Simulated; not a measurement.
# Ba₂MgB₆O₁₂ — coordination and ¹⁷O quadrupole coupling

Cell: a measured structure from the Crystallography Open Database (COD) whose atoms were relaxed with PBE, the cell held.

Space group R-3:H (No. 148); a = 7.0940, c = 16.7210 Å, γ = 120.00°.

```csv
site,Wyckoff,site symmetry,x,y,z
Ba,6c,3.,0.0000,0.0000,0.7898
Mg,3a,-3.,0.0000,0.0000,0.0000
B,18f,1,0.8312,0.0557,0.4117
O10,18f,1,0.9005,0.5705,0.4131
O16,18f,1,0.7838,0.8369,0.4114
```

One atom of each set is listed; the run and its k-mesh use a cell of 21 atoms with edges of 6.92, 6.92, 6.92 Å.

The numbers come from a DFT calculation (r2SCAN, plane waves and PAW, scalar-relativistic, 500 eV cutoff, Γ-centred 4×4×4 k-points, Fermi–Dirac smearing 0.02 eV).

Q(¹⁷O) = -25.58 mb.

Task: Rank these O sites by |C_Q|, smallest first.
A. O16: 2 B at 1.41 Å, angle 124°; also 1 Ba at 2.89 Å
B. O10: 1 B at 1.33 Å, 1 Mg at 2.14 Å, angle 121°; also 2 Ba at 2.75–2.88 Å

Result: B (3.97 MHz, η = 0.37), A (4.85 MHz, η = 0.45).

At O16 V_zz runs parallel to the line that joins its two neighbours (within 1°). Like point charges on the first shell alone (each adding as 1/d³) would give the same order.

The largest force is 0.4 eV/Å, so the atoms aren't at the calculated equilibrium and relaxing them would move these values.

Run time: the run behind this (21 atoms in its input) needed 56 s (wall time) on one thread of Arm Neoverse V2. The command was `dft run input.yaml --threads 1 --pin off --max-ram 2560MiB --backend cpu --events-out ev --progress --plain --runs-dir out`. The host was shared, so the time is rough. The program was a development build.
